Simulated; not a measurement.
Computed properties of ZrSe2 (1T monolayer)

All numbers come from a plane-wave code. The cell comes from a prototype generator: it can be a known phase or a hypothetical one. No magnetic order is allowed.

ZrSe2 (1T monolayer), relaxed with r2SCAN. In-plane lattice: a = 3.811 Å, b = 3.811 Å, γ = 120.0°; thickness between the outer nuclei 3.12 Å. Around Zr lie 6 Se at 2.70 Å; around Se lie 3 Zr at 2.70 Å.

```yaml
crystal:
  lattice:
    - [3.81129, 0.00000, 0.00000]
    - [-1.90565, 3.30068, 0.00000]
    - [0.00000, 0.00000, 30.81404]
  atoms:
    - { symbol: Zr, position: [0.00000, 0.00000, 0.29207] }
    - { symbol: Se, position: [0.33333, 0.66667, 0.34270] }
    - { symbol: Se, position: [0.66667, 0.33333, 0.24145] }
```
Two periodic directions, a and b.

Relaxed lattice by functional, symmetry kept:

| functional | k mesh | a (Å) | thickness (Å) |
| --- | --- | --- | --- |
| PBE | 6×6×1 | 3.807 | 3.15 |
| r2SCAN | 12×12×1 | 3.811 | 3.12 |
| PBEsol | 12×12×1 | 3.739 | 3.16 |
| LDA | 12×12×1 | 3.709 | 3.14 |
| HSE06 | 6×6×1 | 3.797 | 3.12 |

Gaps on the r2SCAN cell, each the least over its mesh and the special points:
```json
{"level": "LDA", "k mesh": "12×12×1", "gap (eV)": "0.51", "kind": "indirect", "edges": "Γ → M", "least direct gap (eV)": "1.07"}
{"level": "PBE", "k mesh": "12×12×1", "gap (eV)": "0.58", "kind": "indirect", "edges": "Γ → M", "least direct gap (eV)": "1.14"}
{"level": "PBE+SOC", "k mesh": "12×12×1", "gap (eV)": "0.43", "kind": "indirect", "edges": "Γ → M", "least direct gap (eV)": "0.98"}
{"level": "r2SCAN", "k mesh": "12×12×1", "gap (eV)": "0.90", "kind": "indirect", "edges": "Γ → M", "least direct gap (eV)": "1.46"}
{"level": "r2SCANh", "k mesh": "6×6×1", "gap (eV)": "1.38", "kind": "indirect", "edges": "Γ → M", "least direct gap (eV)": "1.97"}
{"level": "HSE06", "k mesh": "6×6×1", "gap (eV)": "1.26", "kind": "indirect", "edges": "Γ → M", "least direct gap (eV)": "1.90"}
{"level": "HSE06+SOC", "k mesh": "6×6×1", "gap (eV)": "1.08", "kind": "indirect", "edges": "Γ → M", "least direct gap (eV)": "1.72"}
{"level": "PBE0", "k mesh": "6×6×1", "gap (eV)": "1.90", "kind": "indirect", "edges": "Γ → M", "least direct gap (eV)": "2.55"}
```
PBE, PBE+SOC, HSE06+SOC: smearing of 0.02 eV; the others have fixed occupations.
Wave cutoffs: 420 eV, 500 eV (r2SCAN, r2SCANh). Set aside, since their points miss a band edge that the other levels read or their mesh is too coarse: LC-ωPBE.

With HSE06 the valence top lies at Γ and the conduction bottom at M, 1.26 eV higher; the smallest vertical gap, at Γ, is 1.90 eV. Spin-orbit coupling changes the PBE gap by -0.15 eV, to 0.43 eV. Spin-orbit coupling changes the HSE06 gap by -0.17 eV, to 1.08 eV.

r2SCAN covers 47 % of the step from PBE to HSE06. Spin-orbit coupling moves the least or the direct gap by up to 0.19 eV, so it has to be included where a tenth of an eV counts. Among these functionals the gap stays indirect.

Only the levels marked +SOC include spin-orbit coupling.

The meshes of the hybrids are coarse, so their gaps aren't converged to the digits shown.

Timing: 13 timed runs behind this (inputs of 3 atoms) took 4.7 s to 2.3 min of wall time each (median 28 s), on 2 threads of AMD EPYC 7R13 (Zen 3), plus one NVIDIA H100 GPU for 10 of the runs. Of these: LDA single point, 4.7 s on 2 threads; r2SCAN single point, 12 s on 2 threads; PBEsol relaxation, 27 s on one NVIDIA H100 GPU, with 2 threads; r2SCANh single point, 42 s on one NVIDIA H100 GPU, with 2 threads; PBE0 single point, 55 s on one NVIDIA H100 GPU, with 2 threads; HSE06 relaxation, 2.3 min on one NVIDIA H100 GPU, with 2 threads. The times give a sense of scale, and aren't a controlled comparison. The hosts were shared, and the program was a development build.
